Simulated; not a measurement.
ZnO, CdO, HgO: one prototype (rocksalt), with Zn, Cd, Hg on the same site. Each was relaxed with r2SCAN in a plane-wave code, and the gaps are read on those cells (d direct, i indirect). The cells were built from prototypes, so some may not be known phases; spin polarisation is off.

```csv
compound,a (Å),"gap, PBE (eV)","gap, r2SCAN (eV)"
ZnO,4.268,0.95 i (L → Γ),1.57 i (L → Γ)
CdO,4.706,none (overlap 0.42),0.10 i (L → Γ)
```

Question: Fill in the row for HgO.

Answer:
```csv
compound,a (Å),"gap, PBE (eV)","gap, r2SCAN (eV)"
HgO,4.857,none (overlap 1.97),none (overlap 2.00)
```
Hg is surrounded by 6 O at 2.43 Å; O is surrounded by 6 Hg at 2.43 Å.

Spin-orbit coupling is left out, which matters wherever the heavy atoms make up the band edges.

Overlapping bands make a metal at that level, for which these meshes are coarse; small forces, stresses and energy differences are uncertain.

Time and hardware: 13 timed runs behind this (inputs of 2 atoms) took 0.71 to 14 s of wall time each (median 3.6 s), on 2 to 4 threads of Arm Neoverse V1 (where recorded). Some hosts were shared, and the program was a development build.
